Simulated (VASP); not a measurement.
# From one sheet to two: 1T-MgI2 monolayer, part 2 of 9

Aim: relax 1T-MgI2 monolayer, place its levels against the vacuum, then find how two sheets stack and bind.

VASP 6.6.1, plane waves and PAW; the level of theory is named at each step.

So far: Set-up; Relaxing the monolayer.

## (2) Relaxing the monolayer (continued)

Level of this step: r2SCAN with rVV10; plane waves and PAW (Mg, I) (VASP).

From OUTCAR (step 2):

```text
ion  position               nearest neighbor table
   1  0.000  0.000  0.500-   2 3.02   3 3.02   3 3.02   2 3.02   3 3.02   2 3.02
   2  0.333  0.667  0.418-   1 3.02   1 3.02   1 3.02
   3  0.667  0.333  0.582-   1 3.02   1 3.02   1 3.02

  LATTYP: Found a hexagonal cell.
 ALAT       =     4.2000000000
 C/A-ratio  =     5.2380952381

 Subroutine GETGRP returns: Found 12 space group operations
 (whereof 12 operations were pure point group operations)

The static configuration has the point symmetry D_3d.

 Found     12 irreducible k-points:

   k-points           NKPTS =     12   k-points in BZ     NKDIM =     12   number of bands    NBANDS=     14

   dimension x,y,z NGX =    20 NGY =   20 NGZ =  108
   dimension x,y,z NGXF=    40 NGYF=   40 NGZF=  216

   ENCUT  =  350.0 eV  25.72 Ry    5.07 a.u.   6.41  6.41 33.56*2*pi/ulx,y,z

   NELECT =      16.0000    total number of electrons

 k-points in reciprocal lattice and weights: Automatic mesh
   0.00000000  0.00000000  0.00000000       0.012
   0.11111111  0.00000000  0.00000000       0.074
   0.22222222 -0.00000000  0.00000000       0.074
   0.33333333  0.00000000  0.00000000       0.074
   0.44444444 -0.00000000  0.00000000       0.074
   0.11111111  0.11111111  0.00000000       0.074
   0.22222222  0.11111111  0.00000000       0.148
   0.33333333  0.11111111  0.00000000       0.148
   0.44444444  0.11111111  0.00000000       0.074
   0.22222222  0.22222222  0.00000000       0.074
   0.33333333  0.22222222  0.00000000       0.148
   0.33333333  0.33333333  0.00000000       0.025

 dipolmoment           0.000000      0.000000      0.000000 electrons x Angstroem

 average (electrostatic) potential at core
       1 -48.2923       2-103.2868       3-103.2868

 E-fermi :  -3.8579

 k-point     1 :       0.0000    0.0000    0.0000
  band No.  band energies     occupation
    ...
      4      -4.7057      2.00000
      5      -4.3344      2.00000
      6      -4.3344      2.00000
      7      -4.0367      2.00000
      8      -4.0367      2.00000
      9       0.8363      0.00000
     10       1.5617      0.00000
     11       2.6568      0.00000
     12       2.7265      0.00000
     13       3.2262      0.00000
    ...

 k-point     2 :       0.1111    0.0000    0.0000
  band No.  band energies     occupation
    ...
      4      -4.9521      2.00000
      5      -4.5644      2.00000
      6      -4.4843      2.00000
      7      -4.4187      2.00000
      8      -4.0703      2.00000
      9       1.2266      0.00000
     10       2.0200      0.00000
     11       2.6033      0.00000
     12       2.7832      0.00000
     13       3.0553      0.00000
    ...

 k-point     3 :       0.2222   -0.0000    0.0000
  band No.  band energies     occupation
    ...
      4      -5.8543      2.00000
      5      -5.1752      2.00000
      6      -4.7836      2.00000
      7      -4.5698      2.00000
      8      -4.2041      2.00000
      9       1.2712      0.00000
     10       2.1917      0.00000
     11       2.7599      0.00000
     12       3.1937      0.00000
     13       3.5458      0.00000
    ...

  Total       -0.0244482     -0.0244482     -0.0291657     -0.0000000     -0.0000000      0.0000000
  in kB       -0.1189953     -0.1189953     -0.1419568     -0.0000000     -0.0000000      0.0000000
  external PRESSURE =      -0.1266491 kB  Pullay stress =       0.0000000 kB

  energy-cutoff  :      350.00
  volume of cell :      329.18
      direct lattice vectors                 reciprocal lattice vectors
     4.156587936  0.000000000  0.000000000     0.240581943  0.138900049  0.000000000
    -2.078293968  3.599710746  0.000000000    -0.000000000  0.277800099  0.000000000
     0.000000000  0.000000000 22.000000000     0.000000000  0.000000000  0.045454545

 POSITION                                       TOTAL-FORCE (eV/Angst)
 -----------------------------------------------------------------------------------
      0.00000      0.00000     11.00000        -0.000000      0.000000      0.000000
     -0.00000      2.39981      9.33120        -0.000000      0.000000      0.003247
      2.07829      1.19990     12.66880         0.000000      0.000000     -0.003247
 -----------------------------------------------------------------------------------
    total drift:                                0.000000      0.000000     -0.000000

  FREE ENERGIE OF THE ION-ELECTRON SYSTEM (eV)
  ---------------------------------------------------
  free  energy   TOTEN  =       -56.1977244658 eV

  energy  without entropy=      -56.1977244658  energy(sigma->0) =      -56.19772447

 reached required accuracy - stopping structural energy minimisation

 vacuum level on the upper side and lower side of the slab         2.713         2.713

 total charge
# of ion       s       p       d       tot
------------------------------------------
    1        0.125   0.107   0.026   0.258
    2        1.502   2.873   0.012   4.387
    3        1.502   2.873   0.012   4.387
--------------------------------------------------
tot          3.129   5.853   0.050   9.031

[... 3 further parts left out ...]
```

CONTCAR:

```
MgI2
   1.00000000000000
     4.1565879362283207    0.0000000000000000    0.0000000000000000
    -2.0782939681141603    3.5997107458428230    0.0000000000000000
     0.0000000000000000    0.0000000000000000   22.0000000000000000
  Mg              I
     1     2
Direct
     0.0000000000000000    0.0000000000000000    0.5000000000000000
     0.3333333332999970    0.6666666667000030    0.4241456073071896
     0.6666666667000030    0.3333333332999970    0.5758543926928106
```

The gap is read on the k-mesh alone, so it is an upper bound where the band edges lie off the mesh. The PAW data sets were made with PBE, which is usual practice but a small mismatch for other functionals. The run keeps the 12 symmetry operations of its start, so it cannot find a distortion of lower symmetry.

Relaxation path:

| step | energy less that of the first step (eV) | largest force (eV/Å) | pressure (GPa) | volume (Å³) |
| --- | --- | --- | --- | --- |
| 1 | 0.0000 | 0.6687 | -0.79 | 336.09 |
| 2 | -0.0574 | 0.4839 | -0.41 | 325.21 |
| 3 | -0.0739 | 0.3058 | -0.04 | 316.46 |
| 4 | -0.0865 | 0.2400 | -0.03 | 318.92 |
| 5 | -0.1061 | 0.0414 | 0.00 | 326.35 |
| 6 | -0.1070 | 0.0056 | 0.02 | 328.21 |
| 7 | -0.1070 | 0.0119 | 0.02 | 328.45 |
| 8 | -0.1070 | 0.0032 | -0.01 | 329.18 |

```
cell as run  before  after  change
      a (Å)   4.200  4.157  -1.0 %
      b (Å)   4.200  4.157  -1.0 %
```

The atoms that moved most (Å, along periodic axes as changes of fractional coordinates times the final cell, across vacuum about the mean position):

```
atom     dx     dy      dz  length
  I2  0.000  0.000   0.131   0.131
  I3  0.000  0.000  -0.131   0.131
```

The relaxed structure:

```xyz
3
Lattice="4.1566 0.0000 0.0000 -2.0783 3.5997 0.0000 0.0000 0.0000 22.0000" Properties=species:S:1:pos:R:3
Mg    0.0000    0.0000   11.0000
I     0.0000    2.3998    9.3312
I     2.0783    1.1999   12.6688
```

This step gave:

| Property | Result |
| --- | --- |
| electronic steps | 88 |
| electrons | 16 |
| free energy (TOTEN) | -56.1977 eV |
| Fermi energy | -3.858 eV |
| metallic | no |
| dipole moment | 0, 0, 0 e·Å |
| gap on the k-mesh | 4.292 eV |
| least direct gap on the k-mesh | 4.742 eV |

The run ended after 8 ionic steps, 0.107 eV below its first step, once forces and stress met EDIFFG = -0.015.

## (3) A second relaxation

The plane waves were chosen for the start cell, so the relaxation is repeated from its end.

File INCAR:

```
SYSTEM = MgI2
PREC = Normal
ENCUT = 350
EDIFF = 1E-06
NELM = 120
ISMEAR = 0
SIGMA = 0.03
LREAL = .FALSE.
ALGO = Normal
METAGGA = R2SCAN
LUSE_VDW = .TRUE.
IVDW_NL = 2
BPARAM = 11.95
CPARAM = 0.0093
LASPH = .TRUE.
NBANDS = 14
LORBIT = 11
LWAVE = .FALSE.
LCHARG = .FALSE.
KPAR = 4
IBRION = 2
NSW = 30
ISIF = 3
EDIFFG = -0.015
POTIM = 0.4
IDIPOL = 3
LDIPOL = .TRUE.
DIPOL = 0.5 0.5 0.5
LATTICE_CONSTRAINTS = .TRUE. .TRUE. .FALSE.
```

File POSCAR:

```
MgI2
1.0
    4.1565879362      0.0000000000      0.0000000000
   -2.0782939681      3.5997107458      0.0000000000
    0.0000000000      0.0000000000     22.0000000000
Mg I
1 2
Direct
    0.0000000000      0.0000000000      0.5000000000
    0.3333333333      0.6666666667      0.4241456073
    0.6666666667      0.3333333333      0.5758543927
```

File KPOINTS:

```
Automatic mesh
0
Gamma
9 9 1
0 0 0
```

Potentials, in the order of the species: Mg and I (PBE family, release 64).

Started as:

```console
$ mpirun -np 4 vasp_std
```

Output:

```text
[banner, memory and clock lines left out]
running    4 mpi-ranks, on    1 nodes
 distrk:  each k-point on    1 cores,    4 groups
 distr:  one band on    1 cores,    1 groups

 POSCAR found type information on POSCAR MgI
 POSCAR found :  2 types and       3 ions
 [... a notice as in an earlier step ...]

 [... a notice as in an earlier step ...]

 LDA part: xc-table for (None), standard interpolation
 POSCAR, INCAR and KPOINTS ok, starting setup
 FFT: planning ... GRIDC
 FFT: planning ... GRID_SOFT
 FFT: planning ... GRID
 WAVECAR not read
 entering main loop
       N       E                     dE             d eps       ncg     rms          rms(c)
Total rVV10 correction in eV:      0.6768364    24.2664470
Total rVV10 correction in eV:      0.6768364    24.2664470
Total rVV10 correction in eV:      0.6768364    24.2664470
Total rVV10 correction in eV:      0.6768364    24.2664470
DAV:   1     0.460747054227E+02    0.46075E+02   -0.36721E+03   336   0.565E+02
DAV:   2    -0.465552486523E+02   -0.92630E+02   -0.85545E+02   562   0.116E+02
DAV:   3    -0.582951516909E+02   -0.11740E+02   -0.11644E+02   438   0.505E+01
DAV:   4    -0.586454801630E+02   -0.35033E+00   -0.35012E+00   444   0.109E+01
DAV:   5    -0.586553742821E+02   -0.98941E-02   -0.98938E-02   490   0.217E+00    0.437E+00
Total rVV10 correction in eV:      0.6843050    24.2665728
Total rVV10 correction in eV:      0.6843050    24.2665728
Total rVV10 correction in eV:      0.6843050    24.2665728
Total rVV10 correction in eV:      0.6843050    24.2665728
DAV:   6    -0.561835899847E+02    0.24718E+01   -0.58540E-01   462   0.517E+00    0.374E+00
Total rVV10 correction in eV:      0.6968765    24.2664301
Total rVV10 correction in eV:      0.6968765    24.2664301
Total rVV10 correction in eV:      0.6968765    24.2664301
Total rVV10 correction in eV:      0.6968765    24.2664301
DAV:   7    -0.561990621970E+02   -0.15472E-01   -0.20715E-01   450   0.260E+00    0.682E-01
Total rVV10 correction in eV:      0.6950607    24.2664301
Total rVV10 correction in eV:      0.6950607    24.2664301
Total rVV10 correction in eV:      0.6950607    24.2664301
Total rVV10 correction in eV:      0.6950607    24.2664301
DAV:   8    -0.561963770682E+02    0.26851E-02   -0.13461E-02   354   0.662E-01    0.599E-01
Total rVV10 correction in eV:      0.6956690    24.2664300
Total rVV10 correction in eV:      0.6956690    24.2664300
Total rVV10 correction in eV:      0.6956690    24.2664300
Total rVV10 correction in eV:      0.6956690    24.2664300
DAV:   9    -0.561971979858E+02   -0.82092E-03   -0.17270E-03   378   0.269E-01    0.882E-02
Total rVV10 correction in eV:      0.6962150    24.2664300
Total rVV10 correction in eV:      0.6962150    24.2664300
Total rVV10 correction in eV:      0.6962150    24.2664300
Total rVV10 correction in eV:      0.6962150    24.2664300
DAV:  10    -0.561970432690E+02    0.15472E-03   -0.47006E-04   414   0.124E-01    0.700E-02
Total rVV10 correction in eV:      0.6964996    24.2664306
Total rVV10 correction in eV:      0.6964996    24.2664306
Total rVV10 correction in eV:      0.6964996    24.2664306
Total rVV10 correction in eV:      0.6964996    24.2664306
DAV:  11    -0.561971256383E+02   -0.82369E-04   -0.69380E-05   456   0.538E-02    0.287E-02
Total rVV10 correction in eV:      0.6965818    24.2664308
Total rVV10 correction in eV:      0.6965818    24.2664308
Total rVV10 correction in eV:      0.6965818    24.2664308
Total rVV10 correction in eV:      0.6965818    24.2664308
DAV:  12    -0.561971449270E+02   -0.19289E-04   -0.35224E-06   444   0.153E-02    0.944E-03
Total rVV10 correction in eV:      0.6966426    24.2664316
Total rVV10 correction in eV:      0.6966426    24.2664316
Total rVV10 correction in eV:      0.6966426    24.2664316
Total rVV10 correction in eV:      0.6966426    24.2664316
DAV:  13    -0.561971962611E+02   -0.51334E-04   -0.41105E-06   450   0.134E-02    0.487E-03
Total rVV10 correction in eV:      0.6966863    24.2664330
Total rVV10 correction in eV:      0.6966863    24.2664330
Total rVV10 correction in eV:      0.6966863    24.2664330
Total rVV10 correction in eV:      0.6966863    24.2664330
DAV:  14    -0.561972369289E+02   -0.40668E-04   -0.19832E-06   444   0.827E-03    0.603E-03
Total rVV10 correction in eV:      0.6967008    24.2664366
Total rVV10 correction in eV:      0.6967008    24.2664366
Total rVV10 correction in eV:      0.6967008    24.2664366
Total rVV10 correction in eV:      0.6967008    24.2664366
DAV:  15    -0.561972795669E+02   -0.42638E-04   -0.37649E-06   456   0.966E-03    0.428E-03
Total rVV10 correction in eV:      0.6966979    24.2664370
Total rVV10 correction in eV:      0.6966979    24.2664370
Total rVV10 correction in eV:      0.6966979    24.2664370
Total rVV10 correction in eV:      0.6966979    24.2664370
DAV:  16    -0.561972819371E+02   -0.23702E-05   -0.15974E-07   354   0.326E-03    0.166E-03
Total rVV10 correction in eV:      0.6966861    24.2664389
Total rVV10 correction in eV:      0.6966861    24.2664389
Total rVV10 correction in eV:      0.6966861    24.2664389
Total rVV10 correction in eV:      0.6966861    24.2664389
DAV:  17    -0.561972859733E+02   -0.40362E-05   -0.34269E-07   368   0.390E-03    0.126E-03
Total rVV10 correction in eV:      0.6966810    24.2664400
Total rVV10 correction in eV:      0.6966810    24.2664400
Total rVV10 correction in eV:      0.6966810    24.2664400
Total rVV10 correction in eV:      0.6966810    24.2664400
DAV:  18    -0.561972865165E+02   -0.54326E-06   -0.89823E-08   378   0.277E-03
Total rVV10 correction in eV:      0.6966761    24.2664436
Total rVV10 correction in eV:      0.6966761    24.2664436
Total rVV10 correction in eV:      0.6966761    24.2664436
Total rVV10 correction in eV:      0.6966761    24.2664436
Total rVV10 correction in eV:      0.6966761    24.2664431
Total rVV10 correction in eV:      0.6966761    24.2664431
Total rVV10 correction in eV:      0.6966761    24.2664431
Total rVV10 correction in eV:      0.6966761    24.2664431
   1 F= -.56197287E+02 E0= -.56197287E+02  d E =-.561973E+02
 curvature:   0.00 expect dE= 0.000E+00 dE for cont linesearch  0.000E+00
 trial: gam= 0.00000 g(F)=  0.679E-06 g(S)=  0.176E-04 ort = 0.000E+00 (trialstep = 0.100E+01)
 search vector abs. value=  0.183E-04
 reached required accuracy - stopping structural energy minimisation
```

Run time: 96 s. Hardware: 4 MPI ranks of AMD EPYC 7R43, shared host; peak memory 1.4 GiB.

Parts of OUTCAR (step 3):

```text
  LATTYP: Found a hexagonal cell.
 ALAT       =     4.1565879362
 C/A-ratio  =     5.2928027357

The static configuration has the point symmetry D_3d.

 Found     12 irreducible k-points:

   ENCUT  =  350.0 eV  25.72 Ry    5.07 a.u.   6.34  6.34 33.56*2*pi/ulx,y,z

   NELECT =      16.0000    total number of electrons

 E-fermi :  -3.8677

 k-point     1 :       0.0000    0.0000    0.0000
  band No.  band energies     occupation
    ...
      4      -4.7066      2.00000
      5      -4.3354      2.00000
      6      -4.3354      2.00000
      7      -4.0377      2.00000
      8      -4.0377      2.00000
      9       0.8350      0.00000
     10       1.5608      0.00000
     11       2.6418      0.00000
     12       2.7103      0.00000
     13       3.2212      0.00000
    ...

 k-point     2 :       0.1111    0.0000    0.0000
  band No.  band energies     occupation
    ...
      4      -4.9531      2.00000
      5      -4.5654      2.00000
      6      -4.4853      2.00000
      7      -4.4197      2.00000
      8      -4.0714      2.00000
      9       1.2252      0.00000
     10       2.0189      0.00000
     11       2.5957      0.00000
     12       2.7693      0.00000
     13       3.0458      0.00000
    ...

  Total       -0.0261837     -0.0261837     -0.0290431      0.0000000     -0.0000000      0.0000000
  in kB       -0.1274426     -0.1274426     -0.1413601      0.0000000     -0.0000000      0.0000000
  external PRESSURE =      -0.1320818 kB  Pullay stress =       0.0000000 kB

  energy-cutoff  :      350.00
  volume of cell :      329.18
      direct lattice vectors                 reciprocal lattice vectors
     4.156587936  0.000000000  0.000000000     0.240581943  0.138900049  0.000000000
    -2.078293968  3.599710746  0.000000000     0.000000000  0.277800099  0.000000000
     0.000000000  0.000000000 22.000000000     0.000000000  0.000000000  0.045454545

 POSITION                                       TOTAL-FORCE (eV/Angst)
 -----------------------------------------------------------------------------------
      0.00000      0.00000     11.00000        -0.000000      0.000000      0.000000
     -0.00000      2.39981      9.33120        -0.000000      0.000000      0.002965
      2.07829      1.19990     12.66880         0.000000      0.000000     -0.002965
 -----------------------------------------------------------------------------------
    total drift:                                0.000000      0.000000     -0.000000

  FREE ENERGIE OF THE ION-ELECTRON SYSTEM (eV)
  ---------------------------------------------------
  free  energy   TOTEN  =       -56.1972865165 eV

  energy  without entropy=      -56.1972865165  energy(sigma->0) =      -56.19728652

 vacuum level on the upper side and lower side of the slab         2.721         2.721

 total charge
# of ion       s       p       d       tot
------------------------------------------
    1        0.125   0.107   0.026   0.258
    2        1.502   2.873   0.012   4.387
    3        1.502   2.873   0.012   4.387
--------------------------------------------------
tot          3.129   5.853   0.050   9.032

[... 5 parts as in an earlier step ...]

[... 7 further parts left out ...]
```

CONTCAR:

```
MgI2
   1.00000000000000
     4.1565879362000002    0.0000000000000000    0.0000000000000000
    -2.0782939681000001    3.5997107457999999    0.0000000000000000
     0.0000000000000000    0.0000000000000000   22.0000000000000000
  Mg              I
     1     2
Direct
     0.0000000000000000    0.0000000000000000    0.5000000000000000
     0.3333333332999970    0.6666666667000030    0.4241456072999981
     0.6666666667000030    0.3333333332999970    0.5758543927000019
```

Little changed from the start: no atom moved by 0.005 Å and no cell edge by 0.1 %.

Numbers from this step:

* electronic steps: 18
* free energy (TOTEN): -56.1973 eV
* Fermi energy: -3.868 eV

The start already met the threshold, so nothing moved.

(Part 2 of 9 ends here.)

[Lines on the potential files, build, host, timing and source positions are cut from VASP's logs without a mark.]

[Logs are printed without paths, hosts, clocks, repeated set-up lines and the standing remarks that a program may print on its own settings, such as how far it seeks lower states.]

[Hosts, paths, dates, database ids (printed as entryN), source tags and the programs' standing remarks are cut or masked in the printed files.]

[Runs that stopped without an error message from VASP are left out.]

[In band tables of VASP the shares of atoms and orbitals are scaled to a sum of 1 inside the atoms' spheres.]
